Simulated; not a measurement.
A relaxed cell of KCa$_{3}$O against its rivals

Atoms and cell were relaxed at zero pressure (25.2 % in volume from the start). The relaxed cell:

```
CELL_PARAMETERS angstrom
5.28212 0.00000 0.00000
0.00000 5.28212 0.00000
0.00000 0.00000 5.28212
ATOMIC_POSITIONS crystal
K 0.50000 0.50000 0.50000
Ca 0.50000 0.00000 0.00000
Ca 0.00000 0.50000 0.00000
Ca 0.00000 0.00000 0.50000
O 0.00000 0.00000 0.00000
```

Space group Pm-3m (No. 221); conventional cell a = 5.282 Å, b = 5.282 Å, c = 5.282 Å, α = 90.00°, β = 90.00°, γ = 90.00°.

Computed with plane-wave PAW DFT: r2SCAN, 500 eV cutoff, 7×7×7 Γ-centred mesh, fermi-dirac occupations of width 0.100 eV. Spin: none; no U, no spin-orbit coupling.

Problem. What is its formation energy?

Solution. -0.772 eV an atom at 0 K against the elements' lowest computed crystals and the free molecules of gases, with no empirical correction.

Problem. Does it lie on the convex hull?

Solution. Among the phases that we computed and relaxed alike, the lowest mixture with other formulas is 40 % Ca + 20 % K + 40 % CaO (shares of atoms). The cell lies 516 meV an atom above it, so it would gain by splitting into them.

The start was: a known structure type with other elements put in, at an estimated volume. An invented cell need not be a known compound.

Caveats: an odd electron count without spin, so a state with a moment may lie lower; differences under 20 meV an atom lie within the error of meshes and cutoff; the relaxation keeps the start's symmetry, so a distorted cell may lie lower; a metal without spin among anions, where moments or a distortion may lower the energy.

Cost: the run behind this (5 atoms in its input) took 47 s (wall time) on 2 threads of Intel Xeon Platinum 8559C (Emerald Rapids). Launch command: `dft run input.yaml --threads 2 --pin off --max-ram 3584MiB --backend cpu --events-out ev --progress --plain --runs-dir out`. The host was shared with other jobs. The program was a development build.
